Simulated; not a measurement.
# Zr₃V: from a trial structure to a relaxed crystal

Level of theory: DFT PBE, scalar-relativistic, plane waves, PAW. Cutoff 420 eV, Γ-centred k mesh, Gaussian smearing, collinear spin, first started from parallel moments.

Zr₃V was placed on the BiF3 (D0_3) structure type (Fm-3m, No. 225), with V in place of Bi, Zr in place of F, at a guessed volume.

```xyz
4
Lattice="0.0000 3.5766 3.5766 3.5766 0.0000 3.5766 3.5766 3.5766 0.0000" Properties=species:S:1:pos:R:3 pbc="T T T"
Zr    3.5766    3.5766    3.5766
Zr    1.7883    1.7883    1.7883
Zr    5.3649    5.3649    5.3649
V     0.0000    0.0000    0.0000
```

Cell and atoms relax at zero pressure; the relaxation can't lower the symmetry of the start. After a coarse first stage the cell is made exact in the group found at 0.06 Å.

The zero of energy is the elements' standard structures at the same level; no fitted shifts are applied.

(1) Describe the relaxed structure.

(2) What are its volume, energy, gap and moment?

## Answers

(1) It keeps Fm-3m (No. 225). The result has the BiF3 (D0_3) structure. Conventional cell: a = 6.941 Å. Zr on Wyckoff site b (1 atom of the primitive cell) has 8 Zr at 3.01 Å and 6 V at 3.47 Å; Zr on Wyckoff site c (2 atoms of the primitive cell) has 4 V at 3.01 Å, 4 Zr at 3.01 Å and 6 Zr at 3.47 Å; V is coordinated by 8 Zr at 3.01 Å and 6 Zr at 3.47 Å.

```cif
data_structure
_symmetry_space_group_name_H-M 'Fm-3m'
_symmetry_Int_Tables_number 225
_cell_length_a 6.9406
_cell_length_b 6.9406
_cell_length_c 6.9406
_cell_angle_alpha 90.000
_cell_angle_beta 90.000
_cell_angle_gamma 90.000
_cell_volume 334.34
loop_
_atom_site_label
_atom_site_type_symbol
_atom_site_symmetry_multiplicity
_atom_site_Wyckoff_symbol
_atom_site_fract_x
_atom_site_fract_y
_atom_site_fract_z
_atom_site_occupancy
Zr1 Zr 4 b 0.50000 0.00000 0.00000 1
Zr2 Zr 8 c 0.25000 0.75000 0.75000 1
V1 V 4 a 0.00000 0.00000 0.00000 1
```

(2) The volume per atom is 20.90 Å³ and the density is 6.45 g/cm³. The energy over the elements is 0.17 eV/atom. The gap on the 12×12×12 mesh is 0 eV (a metal) and the net moment per atom is 0.43 μB. The largest site moment is 2.02 μB.

The final run used a 12×12×12 mesh on its 4-atom cell and 0.10 eV smearing. For metals, differences of a few meV/atom aren't resolved. Symmetry constrained the relaxation, so the result can be a saddle point.

Cost: 3 runs of about 2.4 core-minutes in all, on Arm Neoverse N1 (shared hosts).